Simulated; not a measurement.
**La2NbO5 (I4/m) at 2 levels of theory**

One geometry, relaxed with PBE; plane waves with PAW potentials, scalar-relativistic. No spin polarisation. Gaps are the least over mesh and band path; pressure is positive in compression.

```
CELL_PARAMETERS angstrom
-4.51564 4.51564 3.09731
4.51564 -4.51564 3.09731
4.51564 4.51564 -3.09731
ATOMIC_POSITIONS crystal
La 0.82528 0.38855 0.21382
La 0.61145 0.82528 0.43673
La 0.38855 0.17472 0.56327
La 0.17472 0.61145 0.78618
Nb 0.22565 0.22565 0.00000
Nb 0.77435 0.77435 0.00000
O 0.36628 0.08206 0.90294
O 0.17912 0.46334 0.09706
O 0.08206 0.17912 0.71578
O 0.46334 0.36628 0.28422
O 0.82088 0.53666 0.90294
O 0.63372 0.91794 0.09706
O 0.53666 0.63372 0.71578
O 0.91794 0.82088 0.28422
O 0.25000 0.75000 0.50000
O 0.75000 0.25000 0.50000
```

```
level  cutoff (eV)  k mesh  gap (eV)  pressure (GPa)
  PBE          420   6×6×6      1.67             0.0
```

Task: What comes out on the same cell with r2SCAN?

Result:
| level | cutoff (eV) | k mesh | gap (eV) | pressure (GPa) |
| --- | --- | --- | --- | --- |
| r2SCAN | 500 | 6×6×6 | 1.95 | -1.8 |

Spin-orbit coupling matters for the bands of heavy elements and is left out.

The structure comes from a proposed guess; another structure or a mixture of phases may lie lower.

Wall times with 16 atoms in the input, where recorded: PBE cell relaxation (2 runs), 91 s to 5.4 min each; PBE single point, 5.5 min; r2SCAN single point, 7.8 min. They ran on one thread of AMD EPYC 7R43 (Zen 3). Each time covers all that its run computed. The hosts were shared with other jobs. The program was a development build.
